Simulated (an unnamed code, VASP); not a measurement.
## TePt: VASP beside the unnamed code

```
Pt Te
1.0
     0.00000    3.17880    3.17880
     3.17880    0.00000    3.17880
     3.17880    3.17880    0.00000
Pt Te
1 1
Direct
  0.00000 0.00000 0.00000
  0.25000 0.25000 0.25000
```

Change from the starting cell: volume scaled by 0.94.

Alike in both runs: task single point; functional PBE; k mesh 7 × 7 × 7; occupations fermi-dirac, width 0.05 eV; no spin polarisation.

|  | VASP | unnamed code |
| --- | --- | --- |
| version | VASP 6.6.1 | unnamed code |
| potentials or method | VASP PAW PBE potentials, release 64 (Pt, Te) | unnamed-code PAW |
| plane-wave cutoff (eV) | 520 | 420 |
| valence electrons in the cell | 16 | 34 |

VASP gave:

```
gap on the k mesh at the Fermi level (eV) : none
pressure (GPa)                            : -9.0
```

**Question.** Estimate the unnamed code's values.

**Answer.** gap on the k mesh at the Fermi level (eV): none; pressure (GPa): -8.8.

A gap of «none» marks a metal or a gap that the smearing closes. The two sets of potentials don't hold the same shells in valence.

Spin-orbit coupling is left out, which matters for the levels of Pt, Te.

How long it took:

- unnamed code: 1.5 s of wall time on 1 thread of an Intel Xeon at 2.3 GHz, started by `dft run input.yaml --threads 1 --pin off --max-ram 3584MiB --backend cpu --events-out ev --progress --plain --runs-dir out`.

Each time is that of a single run on a shared host, so it is rough. A time includes anything else that the run computed. The unnamed code was a development build. These times show the scale of the cost.
